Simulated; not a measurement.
## Settings compared: NbIr₃

Run with:

```bash
dft run input.yaml --threads 1 --pin off --max-ram 2560MiB --backend cpu --events-out ev --progress --plain --runs-dir out
```

input.yaml:

```yaml
crystal:
  lattice:
    - [3.938617, 0.0, 0.0]
    - [0.0, 3.938617, 0.0]
    - [0.0, 0.0, 3.938617]
  atoms:
    - { symbol: Ir, position: [0.0, 0.5, 0.5] }
    - { symbol: Ir, position: [0.5, 0.0, 0.5] }
    - { symbol: Ir, position: [0.5, 0.5, 0.0] }
    - { symbol: Nb, position: [0.0, 0.0, 0.0] }
  symmetry: { tolerance: 0.0003 }
kpoints:
  mp_grid: { grid: [5, 5, 5], shift: [0, 0, 0] }
magnetization:
  spin_polarized: false
scf:
  occupations: { method: fermi_dirac }
hamiltonian:
  pseudopotentials: { kind: paw }
  xc: pbe
basis:
  ecutwfc: 420
output:
  forces: true
  stress: true
  eigenvalues: true
```

Origin of the cell: a known structure type with other elements, at an estimated volume, so it need not be a known compound.

The smearing width isn't typed, so it takes its default of 0.1 eV.

Output of this run (shortened):

```
SCF iter   1: F=—  HF=-40360.672451 eV  Δρ=6.75e-3  dr2=4.57e-2
SCF iter   2: F=—  HF=-40360.672497 eV  Δρ=3.64e-3  dr2=1.42e-2
SCF iter   3: F=—  HF=-40360.671609 eV  Δρ=4.19e-4  dr2=1.49e-4
SCF iter   4: F=—  HF=-40360.671621 eV  Δρ=7.15e-5  dr2=1.71e-6
SCF iter   5: F=—  HF=-40360.671673 eV  Δρ=1.70e-5  dr2=3.17e-7
SCF iter   6: F=-40360.671673 eV  HF=-40360.671673 eV  Δρ=3.06e-6  dr2=4.58e-9
SCF 1 converged in 6 iterations: F = -40360.671673 eV  dr2 = 4.58e-9
SCF converged after 6 iterations
Free energy (F): -40360.671673 eV
Harris-Foulkes:  -40360.671673 eV  (|F-HF|=1.34e-9)
Internal energy: -40360.597744 eV  (E = F + TS)
E sigma→0 (E₀):  -40360.634708 eV
Entropy (-TS):   -0.073928 eV (-18.482 meV/atom)
Fermi energy:    23.108399 eV
--- Per-component energies (eV) ---
  E_band       = -379.333535
  E_kinetic    = 2259.888668
  E_local      = -4143.813489  (includes V_loc(G=0)·N_el)
  E_nonlocal   = 334.571448
  E_hartree    = 1542.802800
  E_xc         = -979.856524
  E_vxc        = -1113.739135  (∫ρ·V_xc dr)
  E_paw        = -30742.418132  (= ΣΔE_a)
  E_vpaw       = -801.848922  (= ΣTr[D̂ρ^β])
  E_aug_tail   = 0.000192  (compensation charges beyond the density's cutoff)
  E_ewald      = -8631.772707
  E_smearing   = -0.073928  (= −TS)
  Σ components = -40360.671673   (vs F -40360.671673, Δ=0.00e0)
--- Forces (eV/Å), atoms counted from 1 ---
  atom   1  Ir     0.000000    -0.000000     0.000000
  atom   2  Ir     0.000000    -0.000000     0.000000
  atom   3  Ir     0.000000     0.000000     0.000000
  atom   4  Nb    -0.000000     0.000000     0.000000
  max |Σ_I F_I| component: 0.0 eV/Å
--- Stress (GPa, compression-positive) ---
       -3.705588       0.000000       0.000000
        0.000000      -3.705588       0.000000
       -0.000000       0.000000      -3.705588
  P = ⅓ Tr σ = -3.7056 GPa (-37.056 kbar)
```

The same input was run again with these changes:

1. `hamiltonian.hubbard` default → { sites: [{ species: Nb, l: d, u_eff: 1.0 }], double_counting: amf }; `scf.initial_density.chi_scale` default → 0.1; `scf.occupations.method` fermi_dirac → gaussian; `scf.occupations.width` default → 0.05
2. `scf.mixing.algorithm` default → broyden; `scf.mixing.beta` default → 0.7; `scf.mixing.ndim` default → 4
3. `crystal.symmetry` { tolerance: 0.0003 } → { detect: false }; `scf.lower_state_search` default → light
4. `scf.occupations.method` fermi_dirac → gaussian; `scf.occupations.width` default → 0.025

```json
{"run": "base", "end": "converged", "SCF iterations": "6", "P (GPa)": "-3.71", "max force component (eV/Å)": "0.000", "moment (μB)": "–", "ΔE(σ→0) (meV/atom)": "0"}
{"run": "1", "end": "converged", "SCF iterations": "8", "P (GPa)": "-3.78", "max force component (eV/Å)": "0.000", "moment (μB)": "–", "ΔE(σ→0) (meV/atom)": "–"}
{"run": "2", "end": "converged", "SCF iterations": "6", "P (GPa)": "-3.71", "max force component (eV/Å)": "0.000", "moment (μB)": "–", "ΔE(σ→0) (meV/atom)": "0.00"}
{"run": "3", "end": "converged", "SCF iterations": "6", "P (GPa)": "-3.71", "max force component (eV/Å)": "0.000", "moment (μB)": "–", "ΔE(σ→0) (meV/atom)": "0.00"}
{"run": "4", "end": "converged", "SCF iterations": "6", "P (GPa)": "-3.80", "max force component (eV/Å)": "0.000", "moment (μB)": "–", "ΔE(σ→0) (meV/atom)": "0.78"}
```

Energies are compared only where functional, datasets, charge and starting cell are the same.

Caveats of the base run: no moments, though an odd count or open d shells may carry them; no spin-orbit coupling, though heavy elements are present; the k mesh is coarse if the cell is a metal.

The base run ran for 1.2 s on 1 thread of Intel(R) Xeon(R) Platinum 8488C (Sapphire Rapids), on a shared host, peak memory 0.41 GiB, from the program's own first density.
